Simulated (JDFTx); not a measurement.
# ZrAs (P6/mmm) in JDFTx: reference runs

Reference runs on ZrAs: the cell as given and a disturbed copy.

All numbers are computed with JDFTx 1.7.0 (patched build); they aren't measurements. Logs are shortened: lines on timing, memory, paths and dates and some standing lists are left out, and cuts for length are marked. The log counts tension as positive stress, the text compression.

**1. The structure**

It takes space group P6/mmm (No. 191, hexagonal). The conventional cell has a = 3.104 Å, b = 3.104 Å, c = 5.401 Å, α = 90.00°, β = 90.00°, γ = 120.00°. Zr (site symmetry 6/mmm) is surrounded by 2 As at 2.70 Å and 6 Zr at 3.10 Å. As (site symmetry 6/mmm) has 2 Zr at 2.70 Å and 6 As at 3.10 Å as nearest neighbours.

The cell was built by a generator and needn't be a form met in nature.

**2. Single point, PBE**

Contents of ZrAs.in:

```
lattice \
    5.8653319456    -2.9326659728     0.0000000000 \
    0.0000000000     5.0795271312     0.0000000000 \
    0.0000000000     0.0000000000    10.2065619772
coords-type Lattice
ion Zr     0.0000000000     0.0000000000     0.0000000000 1
ion As     0.0000000000     0.0000000000     0.5000000000 1

ion-species pseudo/Zr.upf
ion-species pseudo/As.upf
elec-cutoff 42 336
elec-ex-corr gga-PBE
kpoint-folding 10 10 5
elec-smearing Fermi 0.0018374661
elec-n-bands 20
electronic-SCF nIterations 100 energyDiffThreshold 1e-09
electronic-minimize nIterations 30 energyDiffThreshold 1e-7
converge-empty-states yes
forces-output-coords Cartesian

dump-name run.$VAR
dump End Ecomponents EigStats BandEigs Kpoints Forces Stress ElecDensity Dtot KEdensity
```

Potentials or basis: PseudoDojo-SR-PBE-0.5-standard with smoothed tails.

Command:

```sh
jdftx -c 1 -i ZrAs.in -o ZrAs.out
```

The program printed:

```text
*************** JDFTx 1.7.0 (patched build) ***************

Input parsed successfully to the following command list (including defaults):
[... the input with its defaults ...]

---------- Setting up symmetries ----------

Found 24 point-group symmetries of the bravais lattice
Found 24 space-group symmetries with basis
Applied RMS atom displacement 0 bohrs to make symmetries exact.

---------- Initializing the Grid ----------
R =
[      5.86533     -2.93267            0  ]
[            0      5.07953            0  ]
[            0            0      10.2066  ]
unit cell volume = 304.085
G =
[    1.07124   0.618481         -0  ]
[          0    1.23696          0  ]
[          0         -0   0.615603  ]
Minimum fftbox size, Smin = [  52  52  88  ]
Chosen fftbox size, S = [  54  54  90  ]

---------- Initializing tighter grid for wavefunction operations ----------
R =
[      5.86533     -2.93267            0  ]
[            0      5.07953            0  ]
[            0            0      10.2066  ]
unit cell volume = 304.085
G =
[    1.07124   0.618481         -0  ]
[          0    1.23696          0  ]
[          0         -0   0.615603  ]
Minimum fftbox size, Smin = [  36  36  60  ]
Chosen fftbox size, S = [  36  36  60  ]

---------- Exchange Correlation functional ----------
Initalized PBE GGA exchange.
Initalized PBE GGA correlation.

---------- Setting up pseudopotentials ----------
Width of ionic core gaussian charges (only for fluid interactions / plotting) set to 0

Reading pseudopotential file 'pseudo/Zr.upf':
  'Zr' pseudopotential, 'PBE' functional
  Generated using ONCVPSP code by D. R. Hamann
  12 valence electrons, 4 orbitals, 6 projectors, 1001 radial grid points, with lMax = 2
    4S    l: 0   occupation:  2.0   eigenvalue: -2.003021
    4P    l: 1   occupation:  6.0   eigenvalue: -1.192945
    4D    l: 2   occupation:  2.0   eigenvalue: -0.132262
    5S    l: 0   occupation:  2.0   eigenvalue: -0.163149
  Core radius for overlap checks: 1.48 bohrs.

Reading pseudopotential file 'pseudo/As.upf':
  'As' pseudopotential, 'PBE' functional
  Generated using ONCVPSP code by D. R. Hamann
  15 valence electrons, 3 orbitals, 6 projectors, 1001 radial grid points, with lMax = 2
    3D    l: 2   occupation: 10.0   eigenvalue: -1.493697
    4S    l: 0   occupation:  2.0   eigenvalue: -0.532653
    4P    l: 1   occupation:  3.0   eigenvalue: -0.190913
  Core radius for overlap checks: 1.74 bohrs.

Initialized 2 species with 2 total atoms.

Folded 1 k-points by 10x10x5 to 500 k-points.

---------- Setting up k-points, bands, fillings ----------
Reduced to 42 k-points under symmetry.
Computing the number of bands and number of electrons
Calculating initial fillings.
nElectrons:  27.000000   nBands: 20   nStates: 42

----- Setting up reduced wavefunction bases (one per k-point) -----
average nbasis = 3954.058 , ideal nbasis = 3953.332

---------- Setting up ewald sum ----------
Optimum gaussian width for ewald sums = 2.390031 bohr.
Real space sum over 1521 unit cells with max indices [  6  6  4  ]
Reciprocal space sum over 2057 terms with max indices [  5  5  8  ]

---------- Allocating electronic variables ----------
Initializing wave functions:  linear combination of atomic orbitals
Note: number of bands (20) exceeds available atomic orbitals (19)
Zr pseudo-atom occupations:   s ( 2 2 )  p ( 6 )  d ( 2 )
As pseudo-atom occupations:   s ( 2 )  p ( 3 )  d ( 10 )
	FillingsUpdate:  mu: +0.517418895  nElectrons: 27.000000
LCAOMinimize: Iter:   0  F: -143.1871373671456524  |grad|_K:  6.201e-03  alpha:  1.000e+00
	FillingsUpdate:  mu: +0.474218460  nElectrons: 27.000000
LCAOMinimize: Iter:   1  F: -143.2464961022003820  |grad|_K:  3.415e-04  alpha:  1.623e-01  linmin:  1.318e-01  cgtest: -8.850e-01
LCAOMinimize: 	Predicted alpha/alphaT>3.000000, increasing alphaT to 4.868393e-01.
[... 10 lines of inner loops ...]
LCAOMinimize: Encountered beta<0, resetting CG.
	FillingsUpdate:  mu: +0.475520015  nElectrons: 27.000000
LCAOMinimize: Iter:   6  F: -143.2468449712760616  |grad|_K:  3.973e-07  alpha:  6.547e-01  linmin: -1.699e-04  cgtest:  1.423e-03
LCAOMinimize: Converged (|Delta F|<1.000000e-06 for 2 iters).

-------- Electronic minimization -----------
Will mix electronic density at each iteration.
	FillingsUpdate:  mu: +0.475520015  nElectrons: 27.000000
	FillingsUpdate:  mu: +0.465256567  nElectrons: 27.000000
SCF: Cycle:  0   F: -143.295655381799918   dF: -4.881e-02   |Residual|: 5.214e-02   |deigs|: 6.432e-02
	FillingsUpdate:  mu: +0.460898035  nElectrons: 27.000000
SCF: Cycle:  1   F: -143.297826161942595   dF: -2.171e-03   |Residual|: 2.506e-02   |deigs|: 1.159e-02
	FillingsUpdate:  mu: +0.457701572  nElectrons: 27.000000
SCF: Cycle:  2   F: -143.298395151295495   dF: -5.690e-04   |Residual|: 5.725e-03   |deigs|: 9.263e-03
	FillingsUpdate:  mu: +0.457713815  nElectrons: 27.000000
SCF: Cycle:  3   F: -143.298409706931977   dF: -1.456e-05   |Residual|: 2.898e-03   |deigs|: 8.550e-04
	FillingsUpdate:  mu: +0.457763676  nElectrons: 27.000000
SCF: Cycle:  4   F: -143.298412935661787   dF: -3.229e-06   |Residual|: 1.092e-03   |deigs|: 3.041e-04
	FillingsUpdate:  mu: +0.457675001  nElectrons: 27.000000
SCF: Cycle:  5   F: -143.298413939686156   dF: -1.004e-06   |Residual|: 3.772e-04   |deigs|: 2.618e-04
	FillingsUpdate:  mu: +0.457660355  nElectrons: 27.000000
SCF: Cycle:  6   F: -143.298414095390626   dF: -1.557e-07   |Residual|: 1.384e-04   |deigs|: 7.850e-05
	FillingsUpdate:  mu: +0.457655894  nElectrons: 27.000000
SCF: Cycle:  7   F: -143.298414119818602   dF: -2.443e-08   |Residual|: 5.401e-05   |deigs|: 1.253e-05
	FillingsUpdate:  mu: +0.457655827  nElectrons: 27.000000
SCF: Cycle:  8   F: -143.298414129934201   dF: -1.012e-08   |Residual|: 2.907e-05   |deigs|: 3.305e-05
	FillingsUpdate:  mu: +0.457658154  nElectrons: 27.000000
SCF: Cycle:  9   F: -143.298414132785524   dF: -2.851e-09   |Residual|: 7.584e-06   |deigs|: 1.598e-05
	FillingsUpdate:  mu: +0.457658587  nElectrons: 27.000000
SCF: Cycle: 10   F: -143.298414133734269   dF: -9.487e-10   |Residual|: 1.988e-06   |deigs|: 1.399e-05
	FillingsUpdate:  mu: +0.457658458  nElectrons: 27.000000
SCF: Cycle: 11   F: -143.298414134011921   dF: -2.777e-10   |Residual|: 1.362e-06   |deigs|: 4.767e-06
SCF: Converged (|Delta E|<1.000000e-09 for 2 iters).

Setting wave functions to eigenvectors of Hamiltonian
Converging empty states (this may take a while): |deigs|: 1.452e-04

# Stress tensor in Cartesian coordinates [Eh/a0^3]:
[ -9.95802e-06            0            0  ]
[            0 -9.95802e-06            0  ]
[            0            0  8.73538e-06  ]

# Ionic positions in lattice coordinates:
ion Zr   0.000000000000000   0.000000000000000   0.000000000000000 1
ion As   0.000000000000000   0.000000000000000   0.500000000000000 1

# Forces in Cartesian coordinates:
force Zr   0.000000000000000   0.000000000000000   0.000000000000000 1
force As  -0.000000000000000  -0.000000000000000   0.000000000000000 1

# Energy components:
   Eewald =      -97.9621383677186941
       EH =       37.5342176968843475
     Eloc =     -106.1272237083436210
      Enl =      -47.0307692203828793
      Exc =      -33.7645015745957906
 Exc_core =       13.3753914071821320
       KE =       90.6772481898587159
-------------------------------------
     Etot =     -143.2977755771158002
       TS =        0.0006385568961119
-------------------------------------
        F =     -143.2984141340119209

IonicMinimize: Iter:   0  F: -143.298414134011921  |grad|_K:  1.230e-42
IonicMinimize: Converged (|grad|_K<1.000000e-04).

#--- Lowdin population analysis ---
# oxidation-state Zr +0.189
# oxidation-state As -0.103

Dumping 'run.eigStats' ...
	eMin: -1.340062 at state 0 ( [ +0.000000 +0.000000 +0.000000 ] spin 0 )
	HOMO: +0.457160 at state 33 ( [ +0.200000 +0.300000 +0.000000 ] spin 0 )
	mu  : +0.457658
	LUMO: +0.457669 at state 39 ( [ +0.300000 +0.300000 +0.000000 ] spin 0 )
	eMax: +0.836583 at state 30 ( [ +0.200000 +0.200000 +0.000000 ] spin 0 )
	HOMO-LUMO gap: +0.000509
	Optical gap  : +0.005260 at state 33 ( [ +0.200000 +0.300000 +0.000000 ] spin 0 )
Done!
```

Wall time 2 min (1 thread of Arm Neoverse V2, shared host); peak memory 0.21 GiB.

What came out:

| Quantity | Value |
| --- | --- |
| Free energy | -3899.3485 eV |
| Pressure | 0.1 GPa |
| Band gap on the k mesh | none (metal or under the smearing width) |
| Loewdin charges | Zr +0.19; As -0.10 e |

Stress tensor (GPa, compression positive):
```
 0.29  0.00  0.00
 0.00  0.29  0.00
 0.00  0.00 -0.26
```

**3. Single point, PBE (atoms moved at random, drawn with an rms of 0.05 Å)**

Edit ZrAs.in of step 2 so:

```diff
@@ -5,4 +5,4 @@
 coords-type Lattice
-ion Zr     0.0000000000     0.0000000000     0.0000000000 1
-ion As     0.0000000000     0.0000000000     0.5000000000 1
+ion Zr    -0.0120360000     0.0014130000     0.0016680000 1
+ion As     0.0148240000     0.0216590000     0.4975630000 1
 
@@ -21,2 +21,2 @@
 dump-name run.$VAR
-dump End Ecomponents EigStats BandEigs Kpoints Forces Stress ElecDensity Dtot KEdensity
+dump End Ecomponents EigStats BandEigs Kpoints Forces Stress
```

Potentials or basis: PseudoDojo-SR-PBE-0.5-standard with smoothed tails.

Command:

```sh
jdftx -c 1 -i ZrAs.in -o ZrAs.out
```

It took 12 min on 1 thread of Arm Neoverse V2, shared host; peak memory 0.92 GiB.

It converged, with:

- Free energy: -3899.3493 eV
- Pressure: 0.1 GPa
- Largest force: 0.229 eV/Å
- Band gap on the k mesh: none (metal or under the smearing width)
- Loewdin charges: Zr +0.19; As -0.10 e

Forces on the atoms (eV/Å):
```
Zr  -0.056 -0.060 -0.213
As   0.056  0.060  0.214
```

Stress tensor (GPa, compression positive):
```
 0.30  0.01  0.07
 0.01  0.30  0.07
 0.07  0.07 -0.38
```

Levels at points of the mesh, in eV from the Fermi level:
```csv
k point,band 10,band 11,band 12,band 13,band 14,band 15,band 16,band 17,band 18
"(0.00, 0.00, 0.00)",-12.88,-3.63,-3.50,1.15,1.15,1.95,3.55,3.55,4.21
"(0.00, 0.50, 0.00)",-10.00,-4.89,-2.23,-1.56,-0.68,1.75,2.55,3.28,3.76
"(0.50, 0.00, 0.00)",-10.00,-4.90,-2.22,-1.58,-0.65,1.75,2.55,3.27,3.76
"(0.50, 0.50, 0.00)",-10.00,-4.89,-2.23,-1.52,-0.72,1.75,2.55,3.29,3.76
```
